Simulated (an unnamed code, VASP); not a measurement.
# Ga27CN26 (C_N) in two plane-wave programs

Wanted: the spread between two codes on one cell, functional and k mesh. The cell is taken from a series of runs on this material, whose earlier steps may have relaxed, scaled, displaced or heated it; both programs get it as it stands.

Calculated with the unnamed code; plane waves, with VASP 6.6.1 beside it; r2SCAN.

**1. Set-up**

The cell holds 54 atoms: 27 Ga, 26 N and 1 C. Its edges and angles: a = 9.542 Å, b = 9.542 Å, c = 9.542 Å, α = 60.0°, β = 60.0°, γ = 60.0°. It derives from GaN (GaN (F-43m)). Nearest the centre at fractional (0.417, 0.417, 0.417): C54 at 0.01 Å, Ga15 at 1.99 Å, Ga14 at 1.99 Å, Ga17 at 2.00 Å, Ga23 at 2.00 Å, N38 at 3.18 Å, N32 at 3.18 Å, N33 at 3.19 Å. The cell carries charge +1.

Coordinates:

```
Ga N C
1.0
     0.00000    6.74729    6.74729
     6.74729    0.00000    6.74729
     6.74729    6.74729    0.00000
Ga N C
27 26 1
Direct
  0.00058 0.00033 0.99921
  0.00152 0.00128 0.33197
  0.00054 0.00030 0.66670
  0.00153 0.33310 0.00009
  0.00137 0.33320 0.33204
  0.00031 0.33311 0.66669
  0.00051 0.66786 0.99912
  0.00015 0.66784 0.33197
  0.00030 0.66773 0.66658
  0.33338 0.00128 0.00006
  0.33340 0.00120 0.33203
  0.33338 0.00009 0.66662
  0.33345 0.33323 0.99994
  0.33184 0.33193 0.33046
  0.33212 0.33172 0.67168
  0.33335 0.66789 0.99874
  0.33189 0.67286 0.33051
  0.33339 0.66761 0.66642
  0.66815 0.00030 0.99906
  0.66800 0.00004 0.33201
  0.66802 0.99999 0.66660
  0.66803 0.33316 0.99886
  0.67307 0.33165 0.33073
  0.66793 0.33313 0.66645
  0.66801 0.66766 0.99892
  0.66777 0.66762 0.33196
  0.66740 0.66712 0.66603
  0.08411 0.08384 0.08267
  0.08411 0.08387 0.41604
  0.08411 0.08388 0.74933
  0.08415 0.41719 0.08268
  0.08273 0.41751 0.41634
  0.08253 0.41742 0.75036
  0.08409 0.75051 0.08269
  0.08240 0.75152 0.41628
  0.08408 0.75047 0.74928
  0.41748 0.08388 0.08267
  0.41772 0.08265 0.41633
  0.41770 0.08224 0.75035
  0.41777 0.41759 0.08131
  0.41760 0.41731 0.75010
  0.41768 0.75154 0.08100
  0.41749 0.75131 0.41609
  0.41754 0.75042 0.74911
  0.75074 0.08387 0.08270
  0.75181 0.08216 0.41630
  0.75070 0.08386 0.74926
  0.75183 0.41740 0.08107
  0.75162 0.41727 0.41610
  0.75063 0.41728 0.74922
  0.75066 0.75047 0.08269
  0.75047 0.75040 0.41615
  0.75070 0.75038 0.74929
  0.41782 0.41737 0.41617
```

**2. The unnamed code: single point, r2SCAN**

The unnamed code runs on its PAW soft_1 files.

With cell and atoms fixed, the geometry can't cause a difference; cores, projectors, grids and the points listed under the comparison can.

File input.yaml:

```yaml
crystal:
  checkpoint: "../qp1_M2.relax.run"
  host: checkpoint
total_charge: 1
basis:
  ecutwfc: 500
  xc_grid: 2
hamiltonian:
  xc: r2scan
  pseudopotentials: { kind: paw, paw: { folder: soft_1 } }
kpoints:
  mp_grid: { grid: [2, 2, 2], shift: [0.5, 0.5, 0.5] }
magnetization:
  spin_polarized: true
  initial_magnetization: 2
  spin_locking: { lock_magnetization: hard }
scf:
  occupations: { method: fermi_dirac, width: 0.01 }
  max_iter: 60
output:
  forces: true
  eigenvalues: true
  charged_corrections:
    epsilon: 6.0
    static_epsilon: 10.56
    defect_position: [0.416667, 0.416667, 0.416667]
  eigenstates: { localisation: true }
  populations: true
  efg: {}
  band_densities: [{ bands: [v1, v1] }, { bands: [c1, c1] }]
  write_density: true
  write_potential: true
  volumetric_format: npy
checkpoint:
  read: "../qp1_M2.relax.run"
  write: "../qp1_M2.point.run"
  compress: false
  write_wavefunctions: false
  write_every: 100000
```

On the command line:

```sh
> dft run input.yaml --threads 4 --pin off --max-ram 15073MiB --backend cpu --events-out ev --progress --plain --runs-dir out
```

Numbers of over 12 decimals in the logs are rounded to 6 here.

The log of the run:

```text
Warning: This run holds its total moment fixed (magnetization.spin_locking.lock_magnetization: hard) and mixes its density by anderson or broyden (scf.mixing.algorithm, typed or taken by auto). Slabs with a fixed moment have converged under broyden above another state at the same moment, at the default mixing steps and at smaller ones, and under scf.lower_state_search: standard, light or off a state that such a mixer [...]
crystal.checkpoint: the structure is that of <dir>, a `relax` run, at its step 4: its result, under r2scan at a charge of 1 e; 54 atoms read, 0 with a starting moment; crystal.structure_sha256 for this input is
Engine: dft, aarch64-unknown-linux-gnu
Pseudopotentials: kind: paw
Pseudopotential: Ga, paw, valence charge 13, recommended cutoff 500 eV (meta_gga), soft_1/Ga.paw
Pseudopotential: N, paw, valence charge 5, recommended cutoff 500 eV (meta_gga), soft_1/N.paw
Pseudopotential: C, paw, valence charge 4, recommended cutoff 500 eV (meta_gga), soft_1/C.paw
Functional definition: r2SCAN
  parameter k0 = 0.174
  parameter k1 = 0.065
  parameter a1 = 4.9479
  exchange = r2scan_x(k0 = k0, k1 = k1, a1 = a1)
  correlation = r2scan_c
Crystal: 54 atoms, lattice volume = 614.353 Å³
Basis set: ecut = 500 eV, 15593 PW (Γ), exchange–correlation on 144×144×144 points (8 copies of the dense FFT grid, shifted against one another)
Bands: 297, of which v1, the nominal top of the filled ones, is band 242 counted from 1 (241 counted from 0)
Symmetry: 1 space group operations
Space group: P1 (ITA 1), of the structure as read, at distance tolerance 8.5e-5 Å
Magnetic group: BNS 1.1 (UNI 1), of the structure as read, at distance tolerance 8.5e-5 Å
k-points: 4 of 8 (time reversal used)
Non-local potential: Ga, projectors of the file, l = 0: 2, l = 1: 2, l = 2: 3, l = 3: 1
Non-local potential: N, projectors of the file, l = 0: 2, l = 1: 2, l = 2: 1
Non-local potential: C, projectors of the file, l = 0: 2, l = 1: 2, l = 2: 1
PAW form: soft (Blöchl's): semilocal exchange-correlation on the pseudo side does not see the compensation charge
PAW frozen core: Ga, regenerated for the run's functional (the file was generated under x = pbe(κ = 0.804, μ = 0.219515), c = pbe(β = 0.066725))
PAW frozen core: N, regenerated for the run's functional (the file was generated under x = pbe(κ = 0.804, μ = 0.219515), c = pbe(β = 0.066725))
PAW frozen core: C, regenerated for the run's functional (the file was generated under x = pbe(κ = 0.804, μ = 0.219515), c = pbe(β = 0.066725))
PAW one-centre angular grid: Ga, 590 points (default); XC on 160 Gauss nodes
PAW one-centre angular grid: N, 302 points (default); XC on 160 Gauss nodes
PAW one-centre angular grid: C, 302 points (default); XC on 219 of its mesh's 2255 points in the sphere
Initial density: read from a saved state, or passed on in memory by an earlier SCF of this step, an earlier step, the calling program or the single point that the run made first
Stability of the state it starts from, as read at its close in the collinear treatment: not read, because the mixer in use, unlike msr1, does not test its closes by its own steps (another_mixer); its run was given moments
Starting moments: Σ|m| = 2 μB on 54 of 54 sites; this step starts from the density that it was given
Initial wavefunctions: those read from a saved state, or passed on in memory by an earlier step or the calling program
Functional: x = r2scan, c = r2scan; τ floored in thin density (d = 2e-4 eV/Å³)
iter 1 solved again at ethr=1.55e-12 eV; its pass at ethr=3.10e-3 eV (dr2=7.48e-9 eV) is discarded
SCF iter   1: F=—  HF=-112634.701995 eV  |F-HF|=—  |Δ(HF+E_count)|=         —  Δρ=6.73e-7 (↑6.73e-7 ↓6.46e-7)  dr2=7.52e-9  dr2_τ=4.11e-11  dr2_m=2.74e-11  M=2.000 μB ∫|m|=2.302 μB  β_m=1.20  ethr=1.55e-12  ⟨swp⟩=2.0  Hψ=8497  notcnv=0
preconditioner: auto → Resta (q_TF=auto, 2.622 Å⁻¹)  ε∞=4.6  [insulator: Δε(μ)=0.196 eV  Ē_g=17.340 eV  σ=0.010 eV  W_gap=1.00  n_scr=168 (ndim 8)  ℏωp=33.0 eV  f_vac=0.001  D(μ)=0.00/eV (n_scr^D=0)  ε∞_Penn≈4.6]
spin=Collinear: Resta preconditioning applied to the charge; magnetization (m = ρ↑ − ρ↓) channel mixes plain (no charge-response kernel on spin).
SCF iter   2: F=-112634.701995 eV  HF=-112634.701995 eV  |F-HF|=8.96e-9  |Δ(HF+E_count)|=   8.88e-9  Δρ=5.26e-7 (↑5.26e-7 ↓5.26e-7)  dr2=4.28e-9  dr2_τ=2.27e-11  dr2_m=9.04e-12  M=2.000 μB ∫|m|=2.302 μB  ethr=1.55e-12  ⟨swp⟩=5.0  Hψ=10151  notcnv=0
[...]
k-point 2 ↑: bands = [... 238 lower, 8.7221, 8.7982, 8.9517, 9.0656, 9.2034, 13.3319, 13.6270, 13.9136, ... 51 higher]
  k-point 3 ↓: bands = [... 238 lower, 8.8655, 9.0222, 9.0766, 9.5055, 9.5954, 13.3968, 13.6453, 13.9739, ... 51 higher]
--- Löwdin populations: 54 sites ---
  site symbol       q [e]    m [muB]
     0     Ga     12.1482    -0.0011
     1      N      5.7912     0.0236
     2     Ga     12.1513    -0.0062
     3      N      5.7899     0.0282
     4     Ga     12.1486    -0.0015
     5      N      5.7954     0.0052
     6     Ga     12.1514    -0.0062
     7      N      5.7899     0.0282
     8     Ga     12.1507    -0.0031
     9      N      5.7739     0.0912
    10     Ga     12.1450    -0.0078
    11      N      5.7722     0.0971
    12     Ga     12.1487    -0.0015
    13      N      5.7954     0.0052
    14     Ga     12.1451    -0.0078
    15      N      5.7722     0.0969
    16     Ga     12.1448    -0.0080
    17      N      5.7953     0.0051
    18     Ga     12.1514    -0.0062
    19      N      5.7898     0.0282
    20     Ga     12.1508    -0.0031
    21      N      5.7735     0.0927
    22     Ga     12.1450    -0.0079
    23      N      5.7723     0.0970
[...]
46     Ga     12.1455    -0.0076
    47      N      5.7894     0.0277
    48     Ga     12.1448    -0.0080
    49      N      5.7953     0.0052
    50     Ga     12.1455    -0.0076
    51      N      5.7893     0.0278
    52     Ga     12.1487    -0.0037
    53      N      5.7902     0.0247
  spilling = 0.001592 (of n_electrons = 484.000000)
--- Band densities, each state counted as filled ---
  window                                       electrons  max residual (eV)  cut levels
  bands: [v1, v1]                    1.000000 + 1.000000             2.3e-5           1
  bands: [c1, c1]                    1.000000 + 1.000000             2.0e-5           1
```

Elapsed: 2.1 min, on 4 threads of Arm Neoverse V1, shared host; peak memory 4.9 GiB.

**3. VASP: single point, r2SCAN**

The same cell, functional, mesh and smearing now go to VASP, with its own data sets.

Lines of VASP's logs that name or quote its potential files are left out.

File INCAR:

```
SYSTEM = Ga27CN26
PREC = Accurate
ENCUT = 580
EDIFF = 1E-06
NELM = 200
ISMEAR = -1
SIGMA = 0.01
LREAL = Auto
ALGO = Normal
METAGGA = R2SCAN
LASPH = .TRUE.
NELECT = 484
NBANDS = 280
ISPIN = 2
MAGMOM = 0 0 0 0 0 0 0 0 0 0 0 0 0 0.02 0.01 0 0.01 0 0 0 0 0 0.01 0 0 0 0 0.02 0.02 0 0.02 0.07 0.07 0 0.07 0 0.02 0.07 0.07 0.07 0.07 0.07 0.07 0.02 0 0.07 0 0.08 0.07 0.02 0 0.02 0.02 0.49
LORBIT = 11
LWAVE = .FALSE.
LCHARG = .FALSE.
ISIF = 2
ISYM = 0
NUPDOWN = 2
GGA_COMPAT = .FALSE.
LMIXTAU = .TRUE.
```

File POSCAR:

```
Ga27CN26
1.0
    0.0000000000      6.7472908298      6.7472908298
    6.7472908298      0.0000000000      6.7472908298
    6.7472908298      6.7472908298      0.0000000000
Ga N C
27 26 1
Direct
    0.0005808271      0.0003275467      0.9992118562
    0.0015198417      0.0012768261      0.3319723875
    0.0005374812      0.0002987845      0.6667020186
    0.0015256307      0.3330954126      0.0000932455
    0.0013663640      0.3332000617      0.3320415874
    0.0003100667      0.3331121896      0.6666850678
    0.0005110907      0.6678592367      0.9991238684
    0.0001456257      0.6678371754      0.3319726765
    0.0002959341      0.6677324343      0.6665809800
    0.3333807381      0.0012796633      0.0000561305
    0.3334002253      0.0011992377      0.3320316381
    0.3333755760      0.0000948677      0.6666183934
    0.3334512851      0.3332311260      0.9999354096
    0.3318363627      0.3319251551      0.3304649237
    0.3321222644      0.3317165769      0.6716770261
    0.3333538373      0.6678927288      0.9987440218
    0.3318854095      0.6728642811      0.3305059412
    0.3333934446      0.6676131243      0.6664173442
    0.6681546065      0.0003044853      0.9990562254
    0.6679995617      0.0000355247      0.3320056121
    0.6680226189      0.9999862692      0.6666000539
    0.6680319629      0.3331584016      0.9988647951
    0.6730660567      0.3316500949      0.3307272040
    0.6679272040      0.3331345612      0.6664454295
    0.6680060583      0.6676568232      0.9989233026
    0.6677725868      0.6676219149      0.3319595317
    0.6674014197      0.6671163578      0.6660341636
    0.0841110097      0.0838417390      0.0826693182
    0.0841076679      0.0838723038      0.4160403800
    0.0841131308      0.0838817711      0.7493315155
    0.0841498656      0.4171934305      0.0826823696
    0.0827323596      0.4175119794      0.4163445227
    0.0825323186      0.4174249035      0.7503625024
    0.0840899583      0.7505058095      0.0826877928
    0.0824009472      0.7515199338      0.4162764875
    0.0840803264      0.7504689623      0.7492796191
    0.4174804708      0.0838833776      0.0826731412
    0.4177220838      0.0826461382      0.4163308099
    0.4177009080      0.0822363740      0.7503477840
    0.4177664402      0.4175944223      0.0813110670
    0.4175960440      0.4173094439      0.7501005183
    0.4176778958      0.7515414912      0.0810006010
    0.4174946364      0.7513099442      0.4160934988
    0.4175411352      0.7504215984      0.7491125735
    0.7507427676      0.0838672917      0.0827008983
    0.7518120963      0.0821565255      0.4162989217
    0.7507017937      0.0838638194      0.7492622939
    0.7518261984      0.4174014220      0.0810706125
    0.7516228250      0.4172657378      0.4161045511
    0.7506345584      0.4172790965      0.7492219220
    0.7506570687      0.7504732670      0.0826936172
    0.7504694712      0.7504042132      0.4161493990
    0.7506988369      0.7503812145      0.7492933878
    0.4178203171      0.4173740084      0.4161695418
```

File KPOINTS:

```
Points of the shifted mesh
8
Reciprocal
 0.2500000000  0.2500000000  0.2500000000 1
 0.2500000000  0.2500000000  0.7500000000 1
 0.2500000000  0.7500000000  0.2500000000 1
 0.2500000000  0.7500000000  0.7500000000 1
 0.7500000000  0.2500000000  0.2500000000 1
 0.7500000000  0.2500000000  0.7500000000 1
 0.7500000000  0.7500000000  0.2500000000 1
 0.7500000000  0.7500000000  0.7500000000 1
```

Potentials, in the order of the species: Ga_d, N and C (PBE family, release 64).

On the command line:

```sh
> export OMP_NUM_THREADS=3
> mpirun -np 1 vasp_std
```

The log of the run:

```text
[banner, memory and clock lines left out]
running    1 mpi-ranks, on    1 nodes
[...]
Offloading initialized ...    1 GPUs detected
[...]
|                                                                             |
|               ----> ADVICE to this user running VASP <----                  |
|                                                                             |
|     You enforced a specific xc type in the INCAR file but a different       |
|     [... a line on the potential file left out ...]
|     I HOPE YOU KNOW WHAT YOU ARE DOING!                                     |
|                                                                             |

 LDA part: xc-table for (None), standard interpolation
 POSCAR, INCAR and KPOINTS ok, starting setup
[...]
entering main loop
       N       E                     dE             d eps       ncg     rms          rms(c)
DAV:   1     0.961659204731E+04    0.96166E+04   -0.18774E+05  9192   0.354E+03
DAV:   2     0.195611143318E+04   -0.76605E+04   -0.73069E+04  8960   0.104E+03
DAV:   3    -0.327233523420E+03   -0.22833E+04   -0.21552E+04 10504   0.357E+02
DAV:   4    -0.675005064833E+03   -0.34777E+03   -0.33613E+03  9688   0.137E+02
DAV:   5    -0.721203775138E+03   -0.46199E+02   -0.45668E+02 14992   0.488E+01BRMIX: very serious problems
 the old and the new charge density differ
 old charge density:   485.00000 new  484.00000
    0.364E+01
DAV:   6    -0.589045309186E+03    0.13216E+03   -0.14692E+02 13880   0.625E+01    0.117E+01
DAV:   7    -0.592577621638E+03   -0.35323E+01   -0.41517E+01 10208   0.185E+01    0.926E+00
DAV:   8    -0.593148244183E+03   -0.57062E+00   -0.50405E+00 11712   0.173E+01    0.551E+00
DAV:   9    -0.593268971477E+03   -0.12073E+00   -0.13230E+00 10840   0.619E+00    0.202E+00
[...]
DAV:  19    -0.593333713145E+03    0.45981E-05   -0.70861E-06  8264   0.189E-02    0.251E-03
DAV:  20    -0.593333711321E+03    0.18237E-05   -0.34023E-06  6648   0.122E-02    0.111E-03
DAV:  21    -0.593333711563E+03   -0.24128E-06   -0.14503E-06  5688   0.753E-03
   1 F= -.59333371E+03 E0= -.59333371E+03  d E =-.504832E-05  mag=     2.0000
```

Parts of OUTCAR (step 3):

```text
  FREE ENERGIE OF THE ION-ELECTRON SYSTEM (eV)
  ---------------------------------------------------
  free  energy   TOTEN  =      -593.3337115626 eV

  energy  without entropy=     -593.3337065143  energy(sigma->0) =     -593.33370904

 magnetization (x)
# of ion       s       p       d       tot
------------------------------------------
    1       -0.000  -0.000   0.001   0.000
    2       -0.004   0.004   0.008   0.008
    3       -0.000  -0.000   0.001   0.000
    4       -0.004   0.004   0.008   0.008
    5       -0.003   0.006   0.008   0.010
    6       -0.002  -0.003   0.003  -0.002
    7       -0.000  -0.000   0.001   0.000
    8       -0.002  -0.003   0.003  -0.002
    9       -0.002  -0.003   0.003  -0.002
   10       -0.004   0.004   0.008   0.008
   11       -0.003   0.006   0.008   0.010
   12       -0.002  -0.003   0.003  -0.002
   13       -0.003   0.006   0.008   0.010
[...]
--------------------------------------------------
tot         -0.029   1.403   0.200   1.574

[... 1 further part left out ...]
```

The run ends at a pressure of -0.83 GPa, with forces up to 0.040 eV/Å.

**4. Side by side**

Known differences besides the potentials themselves: VASP starts from the moments at which the unnamed code ended; VASP keeps PBE cores, the unnamed code makes them for the functional; the cutoff is 500 eV in the unnamed code and 580 eV in VASP (PREC = Accurate, projectors in real space); site moments are counted in spheres of each program's own size. Total energies have different zeros and are not compared.

Compared:

```
                             quantity  unnamed  VASP  difference
total moment, fixed by the input (μB)    2.00  2.00        0.00
                   moment on C54 (μB)    0.49  0.41       +0.08
                   moment on N48 (μB)    0.07  0.07        0.00
                   moment on N33 (μB)    0.07  0.07       +0.01
                   moment on N35 (μB)    0.07  0.07       +0.01
                   moment on N46 (μB)    0.07  0.07       +0.01
                   moment on N39 (μB)    0.07  0.07       +0.01
                   moment on N42 (μB)    0.07  0.07       +0.01
                   moment on N43 (μB)    0.07  0.07        0.00
```

The largest component of a force difference here is 24 meV/Å. The cell carries a charge of +1 e against a uniform background, so its pressure also hangs on how the neutralising background is counted, and in a defect's cell a gap may be the spacing between its levels.

**5. What came out**

| Quantity | Value |
| --- | --- |
| difference in moment on C54 (single point, r2SCAN) | 0.083 μB |
| r.m.s. force difference (single point, r2SCAN) | 6.0 meV/Å |

**Reading.** The r.m.s. force difference is 6.0 meV/Å (single point, r2SCAN), within the 12 meV/Å picked in this series as the mark of a large difference. Such differences can come from data sets, numerical settings and the points named under the comparisons, not from the functional's error against experiment.

[Lines on the potential files, build, host, timing and source positions are cut from VASP's logs without a mark.]

[Logs are printed without paths, hosts, clocks, repeated set-up lines and the standing remarks that a program may print on its own settings, such as how far it seeks lower states.]

[Hosts, paths, dates, database ids (printed as entryN), source tags and the programs' standing remarks are cut or masked in the printed files.]

[VASP runs that did not converge can be left out without a line of their own.]
